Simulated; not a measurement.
Method: PBE, scalar-relativistic; no spin polarisation; PAW, 420 eV, Γ-centred 10×10×10 mesh, 0.05 eV Gaussian smearing; PAW files: the program's generated set soft_2.

A crystal of composition XSb, relaxed at this level of theory, gives this pattern between 10° and 80°.

Cu Kα1 powder pattern (kinematic, no thermal factors).
2θ (°) (relative intensity): 23.77 (4), 33.86 (100), 41.79 (1), 48.65 (18), 54.84 (2), 60.59 (38), 71.25 (12), 76.31 (1)

Problem. Which lattice and cell does the pattern come from?

Solution. Cubic, space group Pm-3m (No. 221), a = 3.740 Å, b = 3.740 Å, c = 3.740 Å, α = 90.00°, β = 90.00°, γ = 90.00°. The line positions fix the lattice at most, not the space group, and lines under 1 % of the strongest aren't listed; this is the group of the computed cell.

A compound XSb has these computed properties.

```json
{
 "Band gap": "zero (metallic)",
 "Density of states at the Fermi level": "0.53 states/(eV·atom)",
 "Bader charges": "X 1.42; Sb -1.42 e",
 "f electrons (orthogonalised atomic orbitals)": "X 13.99",
 "Formation energy from the elements (0 K, uncorrected)": "-0.65 eV/atom",
 "Bulk modulus (Birch–Murnaghan)": "66 GPa",
 "Pressure derivative B0′": "4.2"
}
```

Sites: X on 1a, Sb on 1b.

Problem. Which element is X?
A. Yb
B. Lu
C. Hf
D. Tm

Solution. B. X is Lu, so the compound is LuSb.

This is a trial structure: such lanthanide and actinide compounds mostly take the rock-salt structure.

Scalar-relativistic only: spin–orbit splittings of the heavy atoms' levels are missing. A displaced or strained copy of the relaxed cell lay 1.5 meV/atom lower, so the structure isn't a true minimum at this level, unless the mesh, which matters in a metal, makes it so.

Time and hardware: 10 of the runs behind this (PBE single point; inputs of 2 atoms) took 3.2 to 15 s of wall time each (median 3.3 s), on 2 threads of Arm Neoverse V1. Launch command: `dft run input.yaml --threads 2 --pin off --max-ram 2662MiB --backend cpu --events-out ev --progress --plain --runs-dir out`. The hosts were shared, so the times are rough. The program was a development build.
